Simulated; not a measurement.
Pd, bcc: geometry optimisation

Method: DFT, BLYP, plane waves (420 eV) with PAW, scalar-relativistic. (PAW data from PBE, frozen cores regenerated.)

k-point mesh 14×14×14, Fermi-Dirac smearing 0.05 eV, starting moments 0.50 μB. Cell and atoms relax.

Starting structure:

```yaml
crystal:
  lattice:
    - [-1.543668153, 1.543668153, 1.543668153]
    - [1.543668153, -1.543668153, 1.543668153]
    - [1.543668153, 1.543668153, -1.543668153]
  atoms:
    - { symbol: Pd, position: [0.0, 0.0, 0.0], spin: 0.5 }
hamiltonian:
  xc: blyp
  pseudopotentials:
    kind: paw
    paw:
      Pd: "pseudopotentials/Pd.paw"
basis:
  ecutwfc: 420
  fft_grid_basis: typed
kpoints:
  mp_grid: { grid: [14, 14, 14], shift: [0, 0, 0] }
magnetization:
  spin_polarized: true
scf:
  occupations: { method: fermi_dirac, width: 0.05 }
relax:
  max_steps: 60
  f_tol: 0.01
  cell: {}
```

Q: What cell does the relaxation end in?

A: Im-3m with a = 3.206 Å; 16.47 Å³ per atom against 14.71 at the start (11.9 %).

Q: How much energy does the relaxation gain?

A: 98.9 meV per atom.

Path of the relaxation (the plane waves are chosen anew near the end, which can shift the energy a little):

```csv
step,E − E(final) (meV/atom),V (Å³/atom),P (GPa),max force (eV/Å)
0,98.86,14.714,20.33,0.000
1,6.73,16.972,-3.73,0.000
2,0.88,16.578,-0.87,0.000
3,0.55,16.462,0.06,0.000
4,0.55,16.469,0.00,0.000
5,0.00,16.469,0.05,0.000
```

Q: Which magnetic state does it end in?

A: non-magnetic.

Run time: the BLYP relaxation behind this took 5.1 s of wall time on 2 threads (processor not recorded). The program was a development build.
